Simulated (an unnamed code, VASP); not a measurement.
# BeH2: VASP beside the unnamed code

```xyz
9
Lattice="-2.9978 2.9978 2.9978 2.9978 -2.9978 2.9978 2.9978 2.9978 -2.9978" Properties=species:S:1:pos:R:3 pbc="T T T"
Be    0.0000    2.9978    0.0000
Be    0.0000    0.0000    2.9978
Be    2.9978    0.0000    0.0000
H     1.4989    0.0000    2.9978
H     1.4989    2.9978    0.0000
H     2.9978    0.0000    1.4989
H     0.0000    2.9978    1.4989
H     2.9978    1.4989    0.0000
H     0.0000    1.4989    2.9978
```

Alike in both runs: functional PBE; k mesh 6 × 6 × 6; occupations gaussian, width 0.1 eV; no spin polarisation.

The unnamed code relaxed the structure, and its values are those at the end. VASP's run is a single point on that final structure, the one shown.

```csv
,VASP,unnamed code
version,VASP 6.6.1,unnamed code
potentials or method,"VASP PAW PBE potentials, release 64 (Be, H)","scalar-relativistic, plane waves, PAW"
plane-wave cutoff (eV),520,420
valence electrons in the cell,12,12
```

VASP gave:

| Item | Value |
| --- | --- |
| gap on the k mesh at the Fermi level (eV) | none |
| pressure (GPa) | -0.2 |

Question: Estimate the unnamed code's values.

Answer: gap on the k mesh at the Fermi level (eV): none; pressure (GPa): -0.1.

A gap of «none» marks a metal or a gap that the smearing closes.

Cost of the runs:

|  | VASP | unnamed code |
| --- | --- | --- |
| wall time | not given | 12 s |
| run on | 1 core | 1 thread |
| processor | AMD EPYC 9R45 (Zen 5) | Arm Neoverse V2 |
| launch command | `mpirun -np 1 vasp_std > vasp.out` | `dft run input.yaml --threads 1 --pin off --max-ram 2048MiB --backend cpu --events-out ev --progress --plain --runs-dir out` |

Each run was timed once on a host shared with other jobs, which can slow it. The unnamed code's time covers its whole relaxation, of 9 steps. The unnamed code was a development build.
